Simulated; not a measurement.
Equation of state of copper, bcc

These are results of an electronic-structure code, DFT, LDA (PW92), plane waves (420 eV) with PAW, scalar-relativistic, not measurements. The PAW files were generated under PBE, with cores re-solved for the functional.

The cell is scaled uniformly from the relaxed one, with fractional coordinates and shape fixed. Energies are extrapolated to zero smearing, pressures are those at the given smearing. Magnetic state: spin not included.

| V (Å³/atom) | E − E₀ (meV/atom) | P (GPa) |
| --- | --- | --- |
| 9.615 | 117.8 | 32.80 |
| 10.052 | 48.0 | 19.19 |
| 10.489 | 11.0 | 8.49 |
| 10.926 | 0.0 | 0.07 |
| 11.363 | 9.4 | -6.56 |
| 11.800 | 34.8 | -11.77 |
| 12.237 | 72.8 | -15.83 |

(1) Fit a third-order Birch-Murnaghan equation.

Results:

(1) V₀ = 10.93 Å³/atom, B₀ = 186 GPa, B₀′ = 5.0.

Timing: 7 timed runs behind this took 1.1 to 1.7 s of wall time each (median 1.3 s), on 2 threads of AMD EPYC 7R13 (Zen 3). The hosts were shared with other jobs. The program was a development build.
